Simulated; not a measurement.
## CoW2: competing structures

The calculation used DFT PBE, scalar-relativistic, plane waves, PAW. Settings: cutoff 420 eV, Γ-centred meshes spaced at most about 0.3 Å⁻¹, and about 0.25 Å⁻¹ or finer for metals (2π included), Gaussian smearing. Spin is collinear in cells that carry moments; the others ran without spin or lost their moments.

The zero of energy is the elements' standard structures at the same level; no fitted shifts are applied.

Temperature and zero-point effects are left out. Only the structures computed here compete, so a lower one can exist. For metals, differences of a few meV/atom aren't resolved. These runs have no spin–orbit coupling, which can matter for W. A magnetic state wasn't ruled out in cells without spin, among them P6/mmm. The magnetic state reached may not be the lowest.

Invented guesses were relaxed alike, and ends that match in structure, energy and magnetic state were merged. ΔE counts from the first row. Coordination counts all near atoms (those within 1.25 times the shortest distance at each site). The ends were matched against large subsets of the Crystallography Open Database and the Materials Project, so a missing match doesn't prove that a structure is unreported.

```
#                   reached from                type and space group  atoms  Å³/atom  coordination  ΔE (meV/atom)  gap on mesh (eV)           moments  in databases
1  Co and W ordered on hcp sites                       Cmcm (No. 63)      6     14.4   Co 12, W 12              0              0.00              none      no match
2  Co and W ordered on hcp sites                     P-62m (No. 189)      6     14.4   Co 12, W 12              5              0.00              none      no match
3  Co and W ordered on hcp sites  2H molybdenite, P6_3/mmc (No. 194)      6     14.5   Co 12, W 12              5              0.00  parallel, 0.4 μB      no match
4  Co and W ordered on fcc sites                     P-3m1 (No. 164)      3     14.6   Co 12, W 12             32              0.00  parallel, 0.9 μB      no match
5             AlB2 type (P6/mmm)                    P6/mmm (No. 191)      3     14.9   Co 14, W 11            317              0.00              none      no match
```

The first two are tied within the noise. The first: Space group Cmcm (No. 63), orthorhombic, a = 8.549 Å, b = 4.584 Å, c = 4.410 Å. Around Co lie 10 W at 2.57–2.89 Å and 2 Co at 2.68 Å; W is surrounded by 5 Co at 2.57–2.89 Å and 7 W at 2.71–2.83 Å. Its energy over the elements is +0.30 eV/atom. The separate elements lie lower, so it is unstable against them. An observed structure of this formula, if there is one, may be missing.

Space group Cmcm (No. 63). a = 8.549 Å, b = 4.584 Å, c = 4.410 Å, α = 90.00°, β = 90.00°, γ = 90.00°
| atom | site | symmetry | x | y | z |
| --- | --- | --- | --- | --- | --- |
| Co | 4c | m2m | 0.0000 | 0.1665 | 0.2500 |
| W | 8g | ..m | 0.8374 | 0.6943 | 0.2500 |

The second: Space group P-62m (No. 189), hexagonal, a = 4.767 Å, c = 4.392 Å. Co has 9 W at 2.70–2.75 Å and 3 Co at 2.75 Å; around W on a site of symmetry -62m lie 6 W at 2.73 Å and 6 Co at 2.75 Å; W on a site of symmetry m2m is surrounded by 4 Co at 2.70 Å and 8 W at 2.72–2.81 Å. Counting all near atoms, the first and the second both have Co 12, W 12. Cells relaxed within their symmetry can be saddle points. Some types were kept out of the candidates beforehand, so the set may lack a known form.
